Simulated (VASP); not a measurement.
Wanted: the native input for a VASP 6.6.1 run.

| Property | Result |
| --- | --- |
| Task | single point |
| Functional | PBE |
| Potentials or basis | VASP PAW PBE potentials, release 64 (Zn) |
| Cutoff | 520 eV |
| k mesh | 20 × 20 × 4 |
| Occupations | methfessel-paxton, width 0.1 eV |
| Spin | no spin polarisation |
| Dipole correction | no |
| Further INCAR settings | ALGO = Fast; EDIFF = 1e-06; NBANDS = 58 |

The structure of Zn (an interface model) lies in POSCAR:

```
Zn
1.0
    2.6859310000      0.0000000000      0.0000000000
   -1.3429655000      2.3260845200      0.0000000000
    0.0000000000      0.0000000000     19.6831584900
Zn
8
Direct
    0.0000000000      0.0000000000      0.0000000000
    0.3333330000      0.6666670000      0.1250000000
    0.0000000000      0.0000000000      0.2500000000
    0.3333330000      0.6666670000      0.3750000000
    0.6666670000      0.3333330000      0.5000000000
    0.3333330000      0.6666670000      0.6250000000
    0.6666670000      0.3333330000      0.7500000000
    0.3333330000      0.6666670000      0.8750000000
```

The cell was built by a generator and needn't be a form met in nature.

The input as run:

INCAR

```
SYSTEM = Zn
PREC = Accurate
ENCUT = 520
EDIFF = 1E-6
ISMEAR = 1
SIGMA = 0.1
LREAL = .False.
LASPH = .True.
NELM = 80
ALGO = Fast
ISIF = 2
LWAVE = .False.
LCHARG = .True.
GGA = PE
LVHAR = .True.
NBANDS = 58
KPAR = 2
```

KPOINTS

```
regular mesh
0
Gamma
  20 20 4
  0 0 0
```

Potentials or basis: VASP PAW PBE potentials, release 64 (Zn).

Run with:

```bash
$ cat potpaw_PBE.64/Zn/POTCAR > POTCAR
$ mpirun -np 2 vasp_std > vasp.out
```

Results of the run:

| Quantity | Value |
| --- | --- |
| Pressure | -0.8 GPa |
| Largest force | 0.023 eV/Å |
| Band gap on the k mesh | none (metal or under the smearing width) |

It took 4.2 min on 2 MPI ranks on Intel(R) Xeon(R) Platinum 8559C (Emerald Rapids), on a shared host, peak memory 0.66 GiB a rank.
